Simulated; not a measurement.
Structure relaxation of Sc3InC

These are results of an electronic-structure code, DFT PBE, scalar-relativistic, plane waves, PAW, not measurements. Cutoff 420 eV, Γ-centred k mesh, Gaussian smearing, no spin polarisation in the final step.

Sc3InC was placed on the sites of a reported KNbO3 cell (P4mm, No. 99), with C in place of K, In in place of Nb, Sc in place of O, at a guessed volume.

```yaml
crystal:
  lattice:
    - [4.42107, 0.00000, 0.00000]
    - [0.00000, 4.42107, 0.00000]
    - [0.00000, 0.00000, 4.49519]
  atoms:
    - { symbol: Sc, position: [0.50000, 0.50000, 0.04400] }
    - { symbol: Sc, position: [0.50000, 0.00000, 0.54000] }
    - { symbol: Sc, position: [0.00000, 0.50000, 0.54000] }
    - { symbol: In, position: [0.50000, 0.50000, 0.50000] }
    - { symbol: C, position: [0.00000, 0.00000, 0.01800] }
```

Steps on the 4×4×4 mesh (5 atoms). 12 of 30 steps are shown, and the free energy counts from the last. Trial steps that were taken back and renewals of the plane-wave basis can be among the rows.

```
step  ΔF (meV/atom) V (Å³/atom) P (GPa) largest force component (eV/Å)
   1         2797.9        17.57    57.85                           9.774
   4         1313.7        25.22     6.38                           1.330
   6          892.5        27.56    -1.42                           1.845
   9          589.8        26.38    -0.63                           0.890
  12          525.6        22.64     0.31                           0.455
  14          520.8        22.90    -0.45                           0.068
  17          304.0        22.83     5.15                           0.077
  19          184.7        23.37     2.29                           0.085
  22           59.5        22.64     1.82                           0.946
  25           24.5        22.67    -0.27                           0.129
  27            4.7        22.51     1.00                           0.015
  30            0.0        23.00    -0.16                           0.037
```

A final relaxation ran on a 10×10×6 mesh. The relaxed crystal, P4mm (No. 99):

Space group P4mm (No. 99). a = 3.757 Å, b = 3.757 Å, c = 8.023 Å, α = 90.00°, β = 90.00°, γ = 90.00°
```tsv
atom	site	symmetry	x	y	z
Sc	1b	4mm	0.5000	0.5000	0.9981
Sc	2c	2mm.	0.5000	0.0000	0.7020
In	1b	4mm	0.5000	0.5000	0.3718
C	1a	4mm	0.0000	0.0000	0.8681
```

For Sc3InC, the volume per atom is 22.65 Å³. The density is 3.84 g/cm³. The energy over the elements is 0.25 eV/atom and the gap on the 10×10×6 mesh is 0 eV (a metal).

The zero of energy is the elements' standard structures at the same level; no fitted shifts are applied.

The final run used a 10×10×6 mesh on its 5-atom cell and 0.10 eV smearing. The k mesh leaves about 4 meV/atom of noise in metals.

A structure relaxed within its symmetry needn't be a true minimum.

Cost: 3 runs of about 7 core-minutes in all, on Arm Neoverse V1 (shared hosts).